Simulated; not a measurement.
## What a trial cell of Y₃Se relaxes into

Level of theory: DFT PBE, scalar-relativistic, plane waves, PAW.

Y₃Se was placed on the Cu3Au (L1_2) structure type (Pm-3m, No. 221), with Se in place of Au, Y in place of Cu, at a guessed volume.

The final relaxation ran on this input, with the default PAW datasets:

```yaml
crystal:
  lattice:
    - [4.7005609042, 0.0, 0.0]
    - [0.0, 4.7005609042, 0.0]
    - [0.0, 0.0, 4.7005609042]
  atoms:
    - { symbol: "Y", position: [0.0, 0.5, 0.5] }
    - { symbol: "Y", position: [0.5, 0.0, 0.5] }
    - { symbol: "Y", position: [0.5, 0.5, 0.0] }
    - { symbol: Se, position: [0.0, 0.0, 0.0] }
basis:
  ecutwfc: 420
kpoints:
  mp_grid: { grid: [10, 10, 10] }
hamiltonian:
  xc: pbe
scf:
  occupations: { method: gaussian, width: 0.1 }
output:
  forces: true
  stress: true
  eigenvalues: true
relax:
  adjacent_minimum: "off"
  f_tol: 0.01
  max_steps: 80
  cell: { stress_tol: 0.05 }
```

Launched as:

```bash
dft run input.yaml --threads 1 --pin off --max-ram 2560MiB --backend cpu --events-out ev --progress --plain --runs-dir out
```

It took 31 s on 1 thread of Arm Neoverse V1 (shared host), peak memory 0.44 GiB.

The program printed at the end:

```
SCF converged after 6 iterations
Free energy (F): -17016.427982 eV
Harris-Foulkes:  -17016.427982 eV  (|F-HF|=0.00e0)
Internal energy: -17016.395514 eV  (E = F + TS)
E sigma→0 (E₀):  -17016.411748 eV
Entropy (-TS):   -0.032468 eV (-8.117 meV/atom)
Fermi energy:    11.721784 eV
--- Per-component energies (eV) ---
  E_band       = -639.478424
  E_kinetic    = 1039.603003
  E_local      = -4072.126945  (includes V_loc(G=0)·N_el)
  E_nonlocal   = -442.060648
  E_hartree    = 1738.553911
  E_xc         = -625.993590
  E_vxc        = -698.116082  (∫ρ·V_xc dr)
  E_paw        = -10389.262635  (= ΣΔE_a)
  E_vpaw       = 56.114998  (= ΣTr[D̂ρ^β])
  E_aug_tail   = -0.000574  (compensation charges beyond the density's cutoff)
  E_ewald      = -4265.108035
  E_smearing   = -0.032468  (= −TS)
  E_closure    = 0.000000  (closes the sum)
  Σ components = -17016.427982   (vs F -17016.427982, Δ=0.00e0)
--- Forces (eV/Å), atoms counted from 1 ---
  atom   1  Y      0.00000000     0.00000000     0.00000000
  atom   2  Y      0.00000000     0.00000000     0.00000000
  atom   3  Y      0.00000000     0.00000000     0.00000000
  atom   4  Se     0.00000000     0.00000000     0.00000000
  max |Σ_I F_I| component: 6.23e-29 eV/Å
--- Stress (GPa, compression-positive) ---
        0.040979       0.000000       0.000000
        0.000000       0.040979       0.000000
        0.000000       0.000000       0.040979
  P = ⅓ Tr σ = 0.0410 GPa (0.410 kbar)
--- Relaxed structure (2 steps of the walk, 2 accepted, 1 SCFs on fresh bases) ---
  F+E_penalty+E_count = -17016.42798180 eV   max|allowed force component| = 2.229e-29 eV/Å   (the final SCF, on the basis selected at the relaxed cell)
  cell:  # Å, volume = 104.9575 Å³
    - [4.717057, 0.000000, 0.0]
    - [0.000000, 4.717057, 0.0]
    - [0.000000, 0.0, 4.717057]
  atoms:
    - { symbol: Y, position: [0.000000, 0.500000, 0.500000] }
    - { symbol: Y, position: [0.500000, 0.000000, 0.500000] }
    - { symbol: Y, position: [0.500000, 0.500000, 0.000000] }
    - { symbol: Se, position: [0.000000, 0.000000, 0.000000] }
```

Absolute energies hang on the potentials; compare differences alone.

The result has space group Pm-3m (No. 221). Y has 4 Se at 3.34 Å and 8 Y at 3.34 Å; Se is coordinated by 12 Y at 3.34 Å.

Against the elements it lies at -0.33 eV/atom. Formation energies are uncorrected and refer to the elements' standard structures at the same level.

The k mesh leaves about 4 meV/atom of noise in metals.

Symmetry constrained the relaxation, so the result can be a saddle point.